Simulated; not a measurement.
HfOTe (Janus 1T monolayer) under strain

HfOTe (Janus 1T monolayer), relaxed with r2SCAN in a plane-wave code. In-plane lattice: a = 3.546 Å, b = 3.546 Å, γ = 120.0°; thickness between the outer nuclei 2.70 Å. Hf is surrounded by 3 O at 2.17 Å and 3 Te at 2.84 Å; O is surrounded by 3 Hf at 2.17 Å; Te is surrounded by 3 Hf at 2.84 Å.

The axes x, y and z are those of this cell:
```xyz
3
Lattice="3.5464 0.0000 0.0000 -1.7732 3.0712 0.0000 0.0000 0.0000 30.3140" Properties=species:S:1:pos:R:3 pbc="T T F"
Hf    0.0000    0.0000    9.4143
O     0.0000    2.0475   10.1434
Te    1.7732    1.0237    7.4423
```
Two periodic directions, a and b.

Unstrained: The HSE06 gap is indirect, 0.493 eV (Γ to Γ–M (0.73 of the way from Γ)), below the direct gap of 0.819 eV at Γ. Meshes: HSE06 6×6×1. Strains are changes of length per length. After each strain the atoms were relaxed again with r2SCAN in this cell and within any symmetry left, so distortions that break it or need a larger cell weren't tested; points keep the names that they have in the unstrained zone. Simulation only: spin-unpolarised, and no claim that this is the phase found in nature.

Changes of the least gap in eV (an overlap counts as a negative gap):

| strain | area change (%) | space group | HSE06 |
| --- | --- | --- | --- |
| in-plane biaxial +0.5 % | +1.0 | – | +0.091 |

In-plane biaxial +0.5 %. HSE06: the gap goes from 0.493 to 0.584 eV (+0.091 eV). For HSE06, dE_g/d ln A = 9.2 eV over this step.

Spin-orbit coupling is left out, which matters wherever the heavy atoms make up the band edges.

Where an edge lies off the special points, it is a point of the mesh or the k point where a search put PBE's edge or least direct gap, reused for the other functionals, whose own edges may lie a little apart.

The meshes of the hybrids are coarse, so their gaps aren't converged to the digits shown.

Of two timed runs behind this (HSE06 single point; inputs of 3 atoms), the shorter took 6.3 min of wall time and the longer 6.4 min, on 4 threads of Intel Xeon at 2.5 GHz (Skylake/Cascade Lake). Launch command: `dft run input.yaml --threads 4 --pin off --max-ram 5529MiB --backend cpu --events-out ev --progress --plain --runs-dir out`. The hosts were shared with other jobs. The program was a development build.
